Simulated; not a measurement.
All numbers below come from an electronic-structure code, DFT PBE, scalar-relativistic, plane waves, PAW. Cutoff 420 eV, Γ-centred 12×12×12 mesh (10-atom cell), Gaussian smearing of 0.02 eV, no spin polarisation.

The zero of energy is the elements' standard structures at the same level; no fitted shifts are applied.

**Question.** Propose a candidate for a tetragonal semiconductor made of Pb, Se and Te, with a gap near 0.5 eV, a formation energy near −0.45 eV/atom and about 33 Å³ per atom, in a cell of 10 atoms. Its symmetry should be I4/mmm (No. 139).

**Answer.** Te3Pb5Se2, space group I4/mmm (No. 139). Te on a site of symmetry 4mm has 6 Pb at 3.22–3.27 Å; around Te on a site of symmetry 4/mmm lie 6 Pb at 3.22–3.33 Å; Pb on a site of symmetry 4mm is surrounded by 5 Se at 3.06–3.23 Å and 1 Te at 3.26 Å; Se has 6 Pb at 3.06–3.23 Å; 2 more sites not described.

```cif
data_structure
_symmetry_space_group_name_H-M 'I4/mmm'
_symmetry_Int_Tables_number 139
_cell_length_a 4.5599
_cell_length_b 4.5599
_cell_length_c 32.0980
_cell_angle_alpha 90.000
_cell_angle_beta 90.000
_cell_angle_gamma 90.000
_cell_volume 667.40
loop_
_atom_site_label
_atom_site_type_symbol
_atom_site_symmetry_multiplicity
_atom_site_Wyckoff_symbol
_atom_site_fract_x
_atom_site_fract_y
_atom_site_fract_z
_atom_site_occupancy
Te1 Te 4 e 0.00000 0.00000 0.39815 1
Te2 Te 2 a 0.00000 0.00000 0.00000 1
Pb1 Pb 4 e 0.50000 0.50000 0.20354 1
Pb2 Pb 4 e 0.50000 0.50000 0.39633 1
Pb3 Pb 2 b 0.50000 0.50000 0.00000 1
Se1 Se 4 e 0.50000 0.50000 0.29899 1
```

The volume per atom is 33.37 Å³, the density is 7.85 g/cm³ and the energy over the elements is −0.452 eV/atom. The gap on the 12×12×12 mesh of the 10-atom cell is 0.54 eV.

The structure comes from a generated guess, relaxed at this level; another structure or a mixture of phases may lie lower. The answer needn't be unique; the calculation gave this one.

These runs have no spin–orbit coupling, which can matter for Pb and Te. Kohn–Sham gaps at this level usually fall short of measured ones. The missing spin–orbit coupling can work the other way here. The reference forms of Se and Te are held partly by dispersion forces, which this level lacks. A later test with randomly moved atoms ended 5 meV/atom lower on a coarse mesh, in Imm2 at a loose tolerance, which is no clear verdict on its stability.

Wall-clock times with 10 atoms in the input, where recorded: PBE single point, 12 s; PBE cell relaxation (2 runs), 62 s to 8 min each. They ran on 4 threads of Arm Neoverse V1. Launch command: `dft run input.yaml --threads 4 --pin off --max-ram 8192MiB --backend cpu --events-out ev --progress --plain --runs-dir out`. Each time covers all that its run computed. The hosts were shared, and the program was a development build.
